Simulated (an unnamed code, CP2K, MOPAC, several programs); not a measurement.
Energy against volume for fluorite BeF2, at fixed shape and fractional coordinates, computed by several methods (PBE and r2SCAN, where shown, with plane waves in the unnamed code); the cell shown is that of r2SCAN. It is cubic, Fm-3m (No. 225); a = 4.522 Å in the conventional setting, 7.71 Å³ an atom. Around Be lie 8 F at 1.96 Å; around F lie 4 Be at 1.96 Å. The structure was generated, not taken from experiment, and needn't be the ground state; spin polarisation is off. Energies count from each curve's lowest point; fits are third-order Birch-Murnaghan.

```
Be F
1.0
     0.00000    2.26098    2.26098
     2.26098    0.00000    2.26098
     2.26098    2.26098    0.00000
Be F
1 2
Cartesian
  0.0000 0.0000 0.0000
  1.1305 1.1305 1.1305
  3.3915 3.3915 3.3915
```

r2SCAN, on the shape of its own relaxed cell:
```
V (Å³/atom)  E (meV/atom)
      7.243         15.55
      7.474          3.68
      7.705          0.00
      7.937          3.31
      8.168         12.66
```
V₀ = 7.71 Å³ an atom and B₀ = 162 GPa.

PBE, on the shape of its own relaxed cell:
```tsv
V (Å³/atom)	E (meV/atom)
7.477	14.67
7.715	3.57
7.954	0.00
8.193	3.10
8.431	11.86
```
V₀ = 7.96 Å³ an atom and B₀ = 147 GPa.

PM7 (MOPAC), on the shape of the cell shown, as a cluster of 96 atoms at the zone centre:
```
V (Å³/atom)  E (meV/atom)
      6.781          0.00
      7.243        139.10
      7.705        294.66
      8.168        451.15
      8.630        597.24
```
The lowest point is an end point, so the minimum isn't bracketed.

PBE/SZV (CP2K), on the shape of the cell shown:
```
V (Å³/atom)  E (meV/atom)
      6.781        437.18
      7.243        259.41
      7.705        135.43
      8.168         52.20
      8.630          0.00
```
The lowest point is an end point, so the minimum isn't bracketed.

**Question.** PBE/DZVP (CP2K), on the shape of the cell shown, gives
```tsv
V (Å³/atom)	E (meV/atom)
6.781	117.73
7.243	42.23
7.705	6.41
8.168	0.00
8.630	15.48
```
What equilibrium volume and bulk modulus follow?

**Answer.** V₀ = 8.05 Å³ an atom and B₀ = 141 GPa.

Wall-clock times, where recorded: PBE single point in the unnamed code (5 runs, 3 atoms), 0.4 to 0.46 s each on 2 threads; r2SCAN single point in the unnamed code (5 runs, 3 atoms), 0.77 to 0.88 s each on 2 threads. They ran on Arm Neoverse V2. The hosts were shared with other jobs. The unnamed code was a development build.
